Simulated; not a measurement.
**Si5Sn: competing structures**

Level of theory: DFT PBE, scalar-relativistic, plane waves, PAW. All cells share a 420 eV cutoff and Γ-centred k meshes spaced at most about 0.3 Å⁻¹ (about 0.25 or finer for metals, 2π included). No spin polarisation.

The zero of energy is the elements' standard structures at the same level; no fitted shifts are applied. The references include grey tin.

Temperature and zero-point effects are left out. The comparison covers the computed candidates alone. The k mesh leaves some 4 meV/atom of noise in the energy of each metallic cell.

Invented guesses were relaxed alike, and ends that match in structure were merged. ΔE counts from the first row. Coordination counts Si atoms around Sn (those within 1.25 times the shortest such distance or 1.15 times the sum of covalent radii; a plus sign parts nearer from farther groups; the shortest distance is added where it is long for a bond). The ends were matched against large subsets of the Crystallography Open Database and the Materials Project, so a missing match doesn't prove that a structure is unreported.

| # | reached from | type and space group | atoms | Å³/atom | coordination | ΔE (meV/atom) | gap on mesh (eV) | in databases |
| --- | --- | --- | --- | --- | --- | --- | --- | --- |
| 1 | Si and Sn ordered on fcc sites | P-3m1 (No. 164) | 6 | 18.4 | Sn 6 | 0 | 0.00 | no match |
| 2 | Si and Sn ordered on hcp sites | P-6m2 (No. 187) | 6 | 18.7 | Sn 6+2 from 3.0 Å | 47 | 0.00 | no match |
| 3 | Si and Sn ordered on fcc sites | Pmmm (No. 47) | 6 | 17.1 | Sn 10 from 3.2 Å | 120 | 0.00 | no match |
| 4 | Si and Sn ordered on hcp sites, changed on relaxing | CaCu5, P6/mmm (No. 191) | 6 | 17.4 | Sn 6+12 from 3.1 Å | 190 | 0.00 | no match |
| 5 | YFe5 type (P6/mmm) | CaCu5, P6/mmm (No. 191) | 6 | 17.9 | Sn 18 from 3.3 Å | 193 | 0.00 | no match |
| 6 | random cell | P6/mmm (No. 191) | 6 | 26.7 | Sn 2 | 483 | 0.00 | no match |
| 7 | random cell | P4/mmm (No. 123) | 6 | 25.6 | Sn 8 from 3.0 Å | 498 | 0.00 | no match |
| 8 | random cell | P6/mmm (No. 191) | 6 | 33.3 | Sn 8 | 1046 | 0.00 | no match |

The lowest: Space group P-3m1 (No. 164), trigonal, a = 3.645 Å, c = 9.605 Å. Si on a site of symmetry -3m is surrounded by 6 Si at 2.61 Å; Si on a site of symmetry 3m is surrounded by 3 Si at 2.44 Å and 3 Si at 2.61 Å; around Si on a second site of symmetry 3m lie 3 Si at 2.44 Å and 3 Sn at 2.92 Å; Sn has 6 Si at 2.92 Å. Its energy over the elements is +0.33 eV/atom. The separate elements lie lower, so it is unstable against them. An observed structure of this formula, if there is one, may be missing.

```cif
data_structure
_symmetry_space_group_name_H-M 'P-3m1'
_symmetry_Int_Tables_number 164
_cell_length_a 3.6454
_cell_length_b 3.6454
_cell_length_c 9.6053
_cell_angle_alpha 90.000
_cell_angle_beta 90.000
_cell_angle_gamma 120.000
_cell_volume 110.54
loop_
_atom_site_label
_atom_site_type_symbol
_atom_site_symmetry_multiplicity
_atom_site_Wyckoff_symbol
_atom_site_fract_x
_atom_site_fract_y
_atom_site_fract_z
_atom_site_occupancy
Si1 Si 1 a 0.00000 0.00000 0.00000 1
Si2 Si 2 d 0.33333 0.66667 0.84005 1
Si3 Si 2 d 0.66667 0.33333 0.71055 1
Sn1 Sn 1 b 0.00000 0.00000 0.50000 1
```

The second: Space group P-6m2 (No. 187), hexagonal, a = 3.565 Å, c = 10.177 Å. Around Si on a site of symmetry 3m lie 3 Si at 2.43 Å, 3 Si at 2.62 Å, 1 Si at 3.24 Å and 1 Sn at 3.47 Å; Si on a second site of symmetry 3m is surrounded by 3 Si at 2.43 Å, 1 Si at 2.91 Å and 3 Sn at 3.00 Å; Si on a site of symmetry -6m2 is surrounded by 6 Si at 2.62 Å and 2 Si at 2.91 Å; Sn is surrounded by 6 Si at 3.00 Å, 2 Si at 3.47 Å and 6 Sn at 3.57 Å. Counting Si atoms around Sn, the first has Sn 6 and the second has Sn 6+2 from 3.0 Å. Cells relaxed within their symmetry can be saddle points. Some candidate types were left out of the draw beforehand, so a known form may be missing.
